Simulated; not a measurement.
**Energy, volume and coordination in HfO₃**

These are results of DFT PBE, scalar-relativistic, plane waves, PAW, not measurements. Settings: cutoff 420 eV, Γ-centred meshes spaced at most about 0.3 Å⁻¹, and about 0.25 Å⁻¹ or finer for metals (2π included), Gaussian smearing. No spin polarisation.

These are static total energies at zero pressure. Rows are sorted by volume; energies count from the lowest form computed. Coordination counts O atoms around Hf (those within 1.25 times the shortest such distance or 1.15 times the sum of covalent radii, 1.27 where that leaves under three). The table shows 5 of 10 forms computed.

| row | form | source | atoms | coordination | V (Å³/atom) | gap on mesh (eV) | ΔE (meV/atom) |
| --- | --- | --- | --- | --- | --- | --- | --- |
| 1 | Pm-3n | invented | 8 | Hf 12 | 8.9 | 0 | ? |
| 2 | I4/mmm | invented | 4 | Hf 12 | 9.2 | 0 | 868 |
| 3 | P6_3/mmc | invented | 8 | Hf 12 | 9.3 | 0 | 776 |
| 4 | Cmcm | invented | 8 | Hf 11 | 9.5 | 0 | 583 |
| 5 | P2_1/m | invented | 8 | Hf 8 | 12.9 | 3.40 | 0 |

The cell of row 1:

```cif
data_structure
_symmetry_space_group_name_H-M 'Pm-3n'
_symmetry_Int_Tables_number 223
_cell_length_a 4.1407
_cell_length_b 4.1407
_cell_length_c 4.1407
_cell_angle_alpha 90.000
_cell_angle_beta 90.000
_cell_angle_gamma 90.000
_cell_volume 70.99
loop_
_atom_site_label
_atom_site_type_symbol
_atom_site_symmetry_multiplicity
_atom_site_Wyckoff_symbol
_atom_site_fract_x
_atom_site_fract_y
_atom_site_fract_z
_atom_site_occupancy
Hf1 Hf 2 a 0.00000 0.00000 0.00000 1
O1 O 6 c 0.25000 0.00000 0.50000 1
```

Q: Estimate the missing energy, and say where the row ranks.

A: 0.37 eV/atom, which puts it above row 5 and below row 4. Counting O atoms around Hf, row 1 has Hf 12 and the lowest form (row 5) has Hf 8. The lowest form (row 5) holds O–O pairs (shortest 1.50 Å, as in peroxide); in row 1 the shortest O–O distance is 2.07 Å.

An observed structure of this formula, if there is one, may be missing.

No dispersion correction is applied, so the spacing and binding between layers, chains or molecules are poorly described (P2_1/m), and this can change margins and order among such cells. These runs have no spin–orbit coupling, which can matter for Hf. Kohn–Sham gaps at this level usually fall short of measured ones. Cells relaxed within their symmetry can be saddle points. Some types were kept out of the candidates beforehand, so the set may lack a known form.

The peroxide form lies lowest by a wide margin, and electron counting explains why. Hafnium has only four valence electrons to give, too few to turn three separate oxygens into oxide ions. Pairing two of them as peroxide fills the shortfall: Hf(IV) with one oxide and one peroxide group is a closed-shell count, in keeping with the 3.40 eV gap. In row 1 the oxygens are too far apart for a normal O–O bond, so holes probably remain in the O 2p band, which fits the absence of a gap.

Density and coordination alone don't set the order. Energy falls as volume grows from row 2 to row 5, but row 1 breaks the pattern, being the densest form yet lower in energy than rows 2–4. Moderate compression should therefore favour it further over those three, and also narrow its deficit against the much roomier peroxide. The ranking doesn't show that any of these forms would resist decomposition into HfO₂ and oxygen.
